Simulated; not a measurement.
Relaxed sheet of GeBrCl (a trial structure of the 1T type):

```xyz
3
Lattice="3.9444 0.0000 0.0000 -1.9722 3.4160 0.0000 0.0000 0.0000 32.0000" Properties=species:S:1:pos:R:3 pbc="T T F"
Ge    0.0000    0.0000   16.0717
Cl    0.0000    2.2773   17.5190
Br    1.9722    1.1387   14.4093
```

These are results of DFT PBE+D3(BJ), scalar-relativistic, plane waves, PAW, not measurements. Settings: cutoff 420 eV, Γ-centred mesh 9×9×1 on the computed 3-atom cell, Gaussian smearing of 0.02 eV; no spin polarisation. The sheet is isolated along c (Coulomb cut-off).

Atoms relax at each strain; stress is positive in compression. Unstrained: gap 2.60 eV, thickness 3.110 Å.

Problem. How does it respond to biaxial strain of -4, -2, +2, +4, +7 %?

Solution.
```csv
strain (%),ΔE (meV/cell),σxx (N/m),σyy (N/m),gap,thickness (Å)
-4,45.9,1.49,1.49,2.74 eV,3.269
-2,10.9,0.67,0.67,2.65 eV,3.190
+2,10.3,-0.59,-0.59,2.47 eV,3.036
+4,38.1,-0.99,-0.99,2.36 eV,2.975
+7,99.9,-1.44,-1.44,2.26 eV,2.902
```

An odd mesh misses points on the zone edge, so a gap read on it can be too wide. An atom lies near a switch of its D3 coefficient C6 between reference coordination numbers, so the dispersion energy changes steeply there and can make or shift the minimum.

Wall-clock times with 3 atoms in the input, where recorded: PBE+D3(BJ) cell relaxation, 31 s; PBE+D3(BJ) relaxation (5 runs), 43 s to 1.9 min each. They ran on one thread (processor not recorded). This isn't a like-for-like benchmark. The program was a development build.
